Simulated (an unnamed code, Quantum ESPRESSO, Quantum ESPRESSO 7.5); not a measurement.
# honeycomb AlN, layer by layer

Aim: screening, gap and ionisation potential of honeycomb AlN against the number of layers.

Program: Quantum ESPRESSO 7.5. Level of theory: plane-wave DFT, PBE, PseudoDojo norm-conserving pseudopotentials (geometry by the unnamed code with PAW datasets; geometry under PBE and PBE-D3(BJ)). Results are calculated unless marked as measured.

## 1. Starting point

The cell holds 2 atoms: 1 N and 1 Al. Its edges and angles: a = 3.130 Å, b = 3.130 Å, c = 17.000 Å, α = 90.0°, β = 90.0°, γ = 120.0°. It derives from AlN. Vacuum lies along c.

This sheet is a model structure: its symmetry is held, and its stability is not tested here.

## 2. Geometry from the unnamed code, 1 layer

The geometry comes first, from a plane-wave PAW code, so that the later runs on this slab share one structure.

input.yaml reads:

```yaml
crystal:
  lattice:
    - [3.13, 0.0, 0.0]
    - [-1.565, 2.7106595138, 0.0]
    - [0.0, 0.0, 17.0]
  atoms:
    - { symbol: "N", position: [0.6666666667, 0.3333333333, 0.5] }
    - { symbol: Al, position: [0.3333333333, 0.6666666667, 0.5] }
kpoints:
  mp_grid: { grid: [12, 12, 1] }
hamiltonian:
  xc: pbe
scf:
  occupations: { method: fermi_dirac, width: 0.05 }
  convergence: { dr2_threshold: 1.0e-08 }
efield:
  axis: 3
  dipole_correction: true
  ramp_position: 0.97
  ramp_width: 0.04
relax:
  f_tol: 0.01
  cell: { fix: [c, alpha, beta] }
output:
  write_potential: true
  write_density: true
  volumetric_format: npy
```

On the command line:

```sh
dft run input.yaml --threads 4 --pin off --max-ram 8192MiB --backend cpu --events-out ev --progress --plain --runs-dir out
```

Numbers of over 12 decimals in the logs are rounded to 6 here.

The log of the run:

```text
Warning: relax.cell: scf.convergence.dr2_threshold = 1e-8 eV is looser than the 2e-10 eV advised for a relaxation that steers and ends on the stress (1e-10 eV for each atom of the cell: 2). What an SCF threshold leaves in a stress goes as its square root, and in the free energy as the threshold itself, and one threshold admits the most on a small cell: [figures from the program's tests cut] Set scf.convergence.dr2_threshold to 2e-10 eV or tighter. The threshold is an SCF's pass mark: one that does not reach it within its budget of iterations ends unconverged, or closes short of it on a stop that the run arms, and scf.convergence.dr2_threshold's page says what that costs each kind of run
Engine: dft, aarch64-unknown-linux-gnu
Pseudopotentials: kind: paw
Pseudopotential: N, paw, valence charge 5, recommended cutoff 420 eV (normal), N.paw
Pseudopotential: Al, paw, valence charge 3, recommended cutoff 420 eV (normal), Al.paw
Functional definition: PBE
  parameter kappa = 0.804
  parameter beta = 0.066725
  exchange = pbe_x(kappa = kappa, mu = beta*pi^2/3)
  correlation = pbe_c(beta = beta)
Crystal: 2 atoms, lattice volume = 144.234 Å³
Basis set: ecut = 420 eV, 2817 PW (Γ), exchange–correlation on 48×48×240 points (8 copies of the dense FFT grid, shifted against one another)
Bands: 8, of which v1, the nominal top of the filled ones, is band 4 counted from 1 (3 counted from 0)
Symmetry: 6 space group operations
k-points: 19 of 144 (time reversal used)
Non-local potential: N, projectors of the file, l = 0: 2, l = 1: 2, l = 2: 1
Non-local potential: Al, projectors of the file, l = 0: 2, l = 1: 2, l = 2: 1
PAW form: soft (Blöchl's): semilocal exchange-correlation on the pseudo side does not see the compensation charge
PAW one-centre angular grid: N, 110 points (default); XC on 64 Gauss nodes
PAW one-centre angular grid: Al, 110 points (default); XC on 64 Gauss nodes
Initial density: superposition of atomic densities (neutral atoms: chi_scale 0, normalization atom), corrected by the library's trained network
Initial wavefunctions: pseudopotential atomic-orbital guess
Functional: x = pbe(κ = 0.804, μ = 0.219515), c = pbe(β = 0.066725)
SCF iter   1: F=—  HF=-923.230188 eV  |F-HF|=—  |Δ(HF+E_count)|=         —  Δρ=9.14e-4  dr2=9.53e-4  ethr=1.77e-3  p=0.000 e·Å  D=1.63e-4 V/Å  ΔV_dip=-0.00 eV  dr2_dipole=3.11e-8  V_vac-E_F(+/−)=3.71/3.71 eV  ⟨swp⟩=6.6  Hψ=1358  notcnv=0
efield: sawtooth ramp at fractional position 0.9700 (set: `efield.ramp_position`, or a place that a band, a saddle search or an elastic batch's reference lends), width 0.0400; the density the first Hamiltonian is built on has a dipole p = 0.000 e·Å; the dipole correction subtracts the counter field D = 1.63e-4 V/Å, which shifts the + side's vacuum level by -0.00 eV against the − side's; the planar-averaged density in the ramp window peaks in size at 1.8e-5 e/Å³
preconditioner: auto → none  [insulator: Δε(μ)=2.924 eV  Ē_g=11.426 eV  σ=0.050 eV  W_gap=1.00  n_scr=8 (ndim 8)  ℏωp=8.7 eV  f_vac=0.713  D(μ)=0.00/eV (n_scr^D=0)  ε∞_Penn≈1.6]
SCF iter   2: F=—  HF=-923.232359 eV  |F-HF|=—  |Δ(HF+E_count)|=   2.17e-3  Δρ=4.45e-4  dr2=2.25e-4  ethr=1.19e-5  p=0.000 e·Å  D=2.31e-5 V/Å  ΔV_dip=-0.00 eV  dr2_dipole=1.77e-9  V_vac-E_F(+/−)=3.77/3.77 eV  ⟨swp⟩=2.6  Hψ=462  notcnv=0
SCF iter   3: F=—  HF=-923.233474 eV  |F-HF|=—  |Δ(HF+E_count)|=   1.12e-3  Δρ=3.00e-4  dr2=1.54e-4  ethr=2.82e-6  p=0.000 e·Å  D=1.19e-4 V/Å  ΔV_dip=-0.00 eV  dr2_dipole=5.67e-8  V_vac-E_F(+/−)=3.81/3.81 eV  ⟨swp⟩=2.6  Hψ=323  notcnv=0
SCF iter   4: F=—  HF=-923.233523 eV  |F-HF|=—  |Δ(HF+E_count)|=   4.83e-5  Δρ=2.86e-5  dr2=1.20e-6  ethr=1.92e-6  p=-0.000 e·Å  D=-7.81e-6 V/Å  ΔV_dip=0.00 eV  dr2_dipole=4.62e-10  V_vac-E_F(+/−)=3.83/3.83 eV  ⟨swp⟩=2.2  Hψ=280  notcnv=0
SCF iter   5: F=—  HF=-923.233428 eV  |F-HF|=—  |Δ(HF+E_count)|=   9.42e-5  Δρ=1.03e-5  dr2=1.47e-7  ethr=1.51e-8  p=0.000 e·Å  D=8.05e-6 V/Å  ΔV_dip=-0.00 eV  dr2_dipole=2.65e-10  V_vac-E_F(+/−)=3.83/3.83 eV  ⟨swp⟩=2.5  Hψ=298  notcnv=0
SCF iter   6: F=—  HF=-923.233429 eV  |F-HF|=—  |Δ(HF+E_count)|=   2.57e-7  Δρ=1.98e-6  dr2=2.42e-8  ethr=1.83e-9  p=-0.000 e·Å  D=-2.90e-5 V/Å  ΔV_dip=0.00 eV  dr2_dipole=3.88e-9  V_vac-E_F(+/−)=3.84/3.84 eV  ⟨swp⟩=2.7  Hψ=231  notcnv=0
SCF iter   7: F=-923.233429 eV  HF=-923.233429 eV  |F-HF|=8.26e-9  |Δ(HF+E_count)|=   6.53e-9  Δρ=1.03e-6  dr2=2.60e-9  ethr=1.25e-10  p=0.000 e·Å  D=2.67e-6 V/Å  ΔV_dip=-0.00 eV  dr2_dipole=2.92e-11  V_vac-E_F(+/−)=3.84/3.84 eV  ⟨swp⟩=8.6  Hψ=756  notcnv=0
SCF 1 converged in 7 iterations: F = -923.233429 eV  dr2 = 2.60e-9
  greatest PAW one-centre occupation: 0.790 electrons in one spin orbital (limit 2), on the N atom at site 0 (counted from 0), in its partial waves of l = 0
relax step   1: F+E_penalty+E_count = -923.23342863 eV  Δ(F+E_penalty+E_count) = +0.000e0 eV  max|allowed force component| = 1.669e-5 eV/Å  Δτ_max = 0.0000 Å  P = -0.077 GPa  Ω = 144.234 Å³  fix = [c, alpha, beta]  reactions: c +0.000 GPa  (7 SCF iters, accepted)
Crystal: 2 atoms, lattice volume = 144.108 Å³
Initial density: handed on by an earlier stage of this run
Initial wavefunctions: those handed on with the density
iter 1 solved again at ethr=4.48e-7 eV; its pass at ethr=3.10e-3 eV (dr2=3.58e-5 eV) is discarded
SCF iter   1: F=—  HF=-923.233678 eV  |F-HF|=—  |Δ(HF+E_count)|=         —  Δρ=1.34e-4  dr2=3.57e-5  ethr=4.48e-7  p=0.000 e·Å  D=2.67e-6 V/Å  ΔV_dip=-0.00 eV  dr2_dipole=1.06e-10  V_vac-E_F(+/−)=3.84/3.84 eV  ⟨swp⟩=1.1  Hψ=1211  notcnv=0
efield: sawtooth ramp at fractional position 0.9700 (set: `efield.ramp_position`, or a place that a band, a saddle search or an elastic batch's reference lends), width 0.0400; the density the first Hamiltonian is built on has a dipole p = 0.000 e·Å; the dipole correction subtracts the counter field D = 2.67e-6 V/Å, which shifts the + side's vacuum level by -0.00 eV against the − side's; the planar-averaged density in the ramp window peaks in size at 8.3e-8 e/Å³
preconditioner: auto → none  [insulator: Δε(μ)=2.905 eV  Ē_g=11.495 eV  σ=0.050 eV  W_gap=1.00  n_scr=8 (ndim 8)  ℏωp=8.7 eV  f_vac=0.724  D(μ)=0.00/eV (n_scr^D=0)  ε∞_Penn≈1.6]
SCF iter   2: F=—  HF=-923.233569 eV  |F-HF|=—  |Δ(HF+E_count)|=   1.09e-4  Δρ=9.64e-5  dr2=1.16e-5  ethr=4.47e-7  p=-0.000 e·Å  D=-5.49e-6 V/Å  ΔV_dip=0.00 eV  dr2_dipole=5.43e-11  V_vac-E_F(+/−)=3.83/3.83 eV  ⟨swp⟩=2.0  Hψ=226  notcnv=0
[...]
efield: sawtooth ramp at fractional position 0.9700 (set: `efield.ramp_position`, or a place that a band, a saddle search or an elastic batch's reference lends), width 0.0400; the density the first Hamiltonian is built on has a dipole p = -0.000 e·Å; the dipole correction subtracts the counter field D = -3.35e-7 V/Å, which shifts the + side's vacuum level by +0.00 eV against the − side's; the planar-averaged density in the ramp window peaks in size at 8.9e-8 e/Å³
preconditioner: auto → none  [insulator: Δε(μ)=2.910 eV  Ē_g=11.500 eV  σ=0.050 eV  W_gap=1.00  n_scr=8 (ndim 8)  ℏωp=8.8 eV  f_vac=0.724  D(μ)=0.00/eV (n_scr^D=0)  ε∞_Penn≈1.6]
SCF iter   2: F=—  HF=-923.233660 eV  |F-HF|=—  |Δ(HF+E_count)|=   1.13e-4  Δρ=1.09e-4  dr2=1.50e-5  ethr=5.78e-7  p=0.000 e·Å  D=8.02e-6 V/Å  ΔV_dip=-0.00 eV  dr2_dipole=5.53e-11  V_vac-E_F(+/−)=3.83/3.83 eV  ⟨swp⟩=2.0  Hψ=226  notcnv=0
SCF iter   3: F=—  HF=-923.233656 eV  |F-HF|=—  |Δ(HF+E_count)|=   4.00e-6  Δρ=1.84e-5  dr2=3.21e-7  ethr=1.87e-7  p=0.000 e·Å  D=4.31e-6 V/Å  ΔV_dip=-0.00 eV  dr2_dipole=2.37e-13  V_vac-E_F(+/−)=3.83/3.83 eV  ⟨swp⟩=2.1  Hψ=215  notcnv=0
SCF iter   4: F=—  HF=-923.233645 eV  |F-HF|=—  |Δ(HF+E_count)|=   1.08e-5  Δρ=1.49e-6  dr2=1.92e-9  ethr=1.25e-10  p=0.000 e·Å  D=5.20e-6 V/Å  ΔV_dip=-0.00 eV  dr2_dipole=1.74e-12  V_vac-E_F(+/−)=3.83/3.83 eV  ⟨swp⟩=7.1  Hψ=888  notcnv=0
SCF iter   5: F=-923.233645 eV  HF=-923.233645 eV  |F-HF|=1.00e-10  |Δ(HF+E_count)|=  4.70e-10  Δρ=2.75e-7  dr2=1.43e-10  ethr=2.40e-11  p=0.000 e·Å  D=2.72e-6 V/Å  ΔV_dip=-0.00 eV  dr2_dipole=1.70e-11  V_vac-E_F(+/−)=3.83/3.83 eV  ⟨swp⟩=5.2  Hψ=750  notcnv=0
SCF 3 converged in 5 iterations: F = -923.233645 eV  dr2 = 1.43e-10
relax step   3: F+E_penalty+E_count = -923.23364533 eV  Δ(F+E_penalty+E_count) = -9.136e-5 eV  max|allowed force component| = 4.541e-5 eV/Å  Δτ_max = 0.0000 Å  P = +0.000 GPa  Ω = 143.964 Å³  energy of the carried Pulay correction = +1.190e-4 eV  fix = [c, alpha, beta]  reactions: c +0.001 GPa  (5 SCF iters, accepted)
Initial wavefunctions: pseudopotential atomic-orbital guess (no wavefunctions were taken with the density)
iter 1 solved again at ethr=2.73e-7 eV; its pass at ethr=3.10e-3 eV (dr2=2.18e-5 eV) is discarded
SCF iter   1: F=—  HF=-923.233624 eV  |F-HF|=—  |Δ(HF+E_count)|=         —  Δρ=4.88e-6  dr2=4.98e-9  ethr=2.73e-7  p=0.000 e·Å  D=2.72e-6 V/Å  ΔV_dip=-0.00 eV  dr2_dipole=1.66e-11  V_vac-E_F(+/−)=3.83/3.83 eV  ⟨swp⟩=3.5  Hψ=1908  notcnv=0
efield: sawtooth ramp at fractional position 0.9700 (set: `efield.ramp_position`, or a place that a band, a saddle search or an elastic batch's reference lends), width 0.0400; the density the first Hamiltonian is built on has a dipole p = 0.000 e·Å; the dipole correction subtracts the counter field D = 2.72e-6 V/Å, which shifts the + side's vacuum level by -0.00 eV against the − side's; the planar-averaged density in the ramp window peaks in size at 9.0e-8 e/Å³
eigensolver tolerance schedule: the retry pair's looser diagonalisation over-reported the residual by 4372.48 of it (diagonalisation noise at 0.62 of the residual, at the tolerance the schedule requests for it); recorded, not acted on — ethr = c·dr2/N_el stays at c = 1.0e-1
preconditioner: auto → none  [insulator: Δε(μ)=2.905 eV  Ē_g=11.492 eV  σ=0.050 eV  W_gap=1.00  n_scr=8 (ndim 8)  ℏωp=8.8 eV  f_vac=0.724  D(μ)=0.00/eV (n_scr^D=0)  ε∞_Penn≈1.6]
SCF iter   2: F=—  HF=-923.233510 eV  |F-HF|=—  |Δ(HF+E_count)|=   1.14e-4  Δρ=2.59e-6  dr2=1.16e-9  ethr=6.23e-11  p=0.000 e·Å  D=5.95e-6 V/Å  ΔV_dip=-0.00 eV  dr2_dipole=8.01e-12  V_vac-E_F(+/−)=3.83/3.83 eV  ⟨swp⟩=11.9  Hψ=1236  notcnv=0
SCF iter   3: F=-923.233510 eV  HF=-923.233510 eV  |F-HF|=3.09e-10  |Δ(HF+E_count)|=   5.76e-9  Δρ=6.91e-7  dr2=2.24e-10  ethr=1.45e-11  p=0.000 e·Å  D=2.09e-6 V/Å  ΔV_dip=-0.00 eV  dr2_dipole=2.98e-11  V_vac-E_F(+/−)=3.83/3.83 eV  ⟨swp⟩=5.2  Hψ=753  notcnv=0
SCF 4 converged in 3 iterations: F = -923.233510 eV  dr2 = 2.24e-10
relax step   4: F+E_penalty+E_count = -923.23350998 eV  Δ(F+E_penalty+E_count) = +1.354e-4 eV  max|allowed force component| = 4.161e-5 eV/Å  Δτ_max = 0.0000 Å  P = -0.001 GPa  Ω = 143.964 Å³  fix = [c, alpha, beta]  reactions: c +0.000 GPa  stress off target by 1.67e-3 GPa on what of the cell is left free  SCF on the basis re-selected at this cell (its energy is not comparable with the rows above)  (3 SCF iters)
basis re-selected at this cell: Δ(F+E_penalty+E_count) = +1.354e-4 eV, ΔP = -0.001 GPa vs the last step (what re-selecting the basis moved, of the pressure what is left beyond the Pulay correction that the steps carried, after the strain that the cell walked since its last selection, with what the two solves' SCF thresholds leave and, on support functions, any second-order correction that the steps lacked; it is no m [...]
WARN: The output density's exchange-correlation potential varies sharply where the density is thin. Do not read a vacuum level from v_tot or v_xc, or from such a field of the output density. On a cell that repeats whose density bears no net charge and no dipole along the vacuum's axis use v_es (v_loc + v_h of the components); under efield.dipole_correction with no amplitude use v_es + v_field, which holds any externa [...]
SCF converged after 3 iterations
Free energy (F): -923.233510 eV
Harris-Foulkes:  -923.233510 eV  (|F-HF|=3.09e-10)
Internal energy: -923.233510 eV  (E = F + TS)
E sigma→0 (E₀):  -923.233510 eV
Fermi energy:    -2.029388 eV
Dipole field:    D = 0.000011 V/Å  (p = 0.000009 e·Å, saw-weighted, corrected)
Work function:   Φ+ = 3.8315 eV   Φ− = 3.8317 eV
Levels:          The Fermi level and band energies are counted from a zero that moves with the ramp; work functions are not
--- Per-component energies (eV) ---
  E_band       = -65.887031
  E_kinetic    = 155.740022
  E_local      = -1795.161706  (includes V_loc(G=0)·N_el)
  E_nonlocal   = 55.978151
  E_hartree    = 823.139343
  E_xc         = -100.057412
  E_vxc        = -105.453182  (∫ρ·V_xc dr)
  E_paw        = -595.178966  (= ΣΔE_a)
  E_vpaw       = -23.269051  (= ΣTr[D̂ρ^β])
  E_aug_tail   = 0.000095  (compensation charges beyond the density's cutoff)
  E_efield     = 0.000000  (sawtooth field / dipole correction)
  E_vefield    = -0.000015  (∫n·V_field dr)
  E_ewald      = 532.306964
  E_smearing   = -0.000000  (= −TS)
  E_closure    = -0.000000  (closes the sum)
  Σ components = -923.233510   (vs F -923.233510, Δ=0.00e0)
--- Forces (eV/Å), atoms counted from 1 ---
  atom   1  N     -0.00000000     0.00000000     0.00003090
  atom   2  Al     0.00000000    -0.00000000    -0.00005233
  max |Σ_I F_I| component: 2.14e-5 eV/Å
--- Stress (GPa, compression-positive) ---
       -0.001669       0.000000      -0.000000
        0.000000      -0.001669       0.000000
       -0.000000       0.000000       0.000323
  P = ⅓ Tr σ = -0.0010 GPa (-0.010 kbar)
--- Band table (eV; the first three rows and the last of 19) ---
  k-point 0: bands = ["-17.1898", "-5.7670", "-4.2326", "-4.2326", "-0.6120", "1.3822", "1.8089", "2.9375"]
  k-point 1: bands = ["-17.1156", "-5.6720", "-4.6152", "-4.2881", "-0.3513", "1.4922", "1.9661", "3.1208"]
  k-point 2: bands = ["-16.9031", "-5.4954", "-5.3961", "-4.4347", "0.2458", "1.7963", "2.4178", "3.5138"]
  k-point 18: bands = ["-15.6196", "-7.3458", "-7.1150", "-3.5168", "2.5145", "4.5667", "4.7821", "5.6216"]
--- Relaxed structure (3 steps of the walk, 3 accepted, 1 SCFs on fresh bases) ---
  F+E_penalty+E_count = -923.23350998 eV   max|allowed force component| = 4.161e-5 eV/Å   (the final SCF, on the basis selected at the relaxed cell)
  cell:  # Å, volume = 143.9636 Å³
    - [3.127063, 0, 0]
    - [-1.563532, 2.708116, 0]
    - [0, 0, 17.0]
  atoms:
    - { symbol: N, position: [0.666667, 0.333333, 0.500000] }
    - { symbol: Al, position: [0.333333, 0.666667, 0.500000] }
```

Elapsed: 2.5 s, on 4 threads of Arm Neoverse V1, shared host; peak memory 0.4 GiB.

Little changed from the start: no atom moved by 0.005 Å and no cell edge by 0.1 %.

This step gave:

| Property | Result |
| --- | --- |
| free energy | -923.2335 eV |
| Fermi energy | -2.029 eV |
| gap by band count | 2.905 eV |
| symmetry operations | 6 |
| dipole along the normal | 8.56e-6 e·Å |
| vacuum level at the upper face over a Fermi level inside the gap | 3.832 eV |
| vacuum level at the lower face over a Fermi level inside the gap | 3.832 eV |

(Continued in part 2 of 7.)

[Logs are printed without paths, hosts, clocks, repeated set-up lines and the standing remarks that a program may print on its own settings, such as how far it seeks lower states.]

[Hosts, paths, dates, database ids (printed as entryN), source tags and the programs' standing remarks are cut or masked in the printed files.]

[Maps of the electrostatic potential energy from the unnamed code leave out the sawtooth potential of an applied field or a dipole correction, so their vacuum need not be flat; planar profiles and work functions include it.]
